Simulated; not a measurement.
## LaNiH3: reading a single point

```xyz
5
Lattice="3.6470 -0.0061 0.1059 -0.0061 3.5269 -0.0043 0.1059 -0.0043 3.6297" Properties=species:S:1:pos:R:3 pbc="T T T"
Ni    3.7314    0.0045    3.6316
La    1.7520    1.7725    1.8278
H     1.7318    3.5139    0.1919
H     0.1082    1.7628    3.4948
H     3.6146    3.5107    1.9411
```

Single point with r2SCAN, no spin polarisation. Cutoff 500 eV, PAW datasets, 5×5×5 (shifted by 0.5, 0, 0.5 steps) k mesh, fermi-dirac filling (width 0.1 eV).

Question: What is the formation energy?

Answer: -0.43 eV an atom against the elements' usual phases (free molecules for gases, crystals otherwise, with no correction for O₂ or N₂), so it is bound against them; other compounds may still compete. Relaxing would lower it.

Question: What happens at the Fermi level?

Answer: It is a metal, with about 0.74 states/eV a cell as the mean within 0.25 eV of the Fermi level, mostly La d (43 %) and Ni d (38 %).

Question: Is the cell too large or too small?

Answer: The pressure is 9.2 GPa (compression positive), so with the atoms held at these fractions the cell would first expand. The principal stresses 5.8, 10.7, 11.2 GPa differ, so its shape would change too.

Question: Which element gives electrons and which takes them?

Answer: Bader charges in e: La +1.50, Ni -0.06, H -0.48. In the mean La gives up most and H takes most.

Question: Where is the largest force?

Answer: The largest is on H4: 0.56 eV/Å, components (-0.37, 0.01, 0.42). It makes 90° with the line to a nearest neighbour, Ni1 at 1.75 Å.

Origin: a cell with some sites substituted, so it need not be a known compound. Caveats: no spin polarisation, so a magnetic state may lie lower; the k mesh is coarse if the cell is a metal; f levels without a U or exact exchange are poorly placed.

Time and hardware: the run behind this (5 atoms in its input) took 57 s of wall time on 2 threads (processor not recorded). The program was a development build.
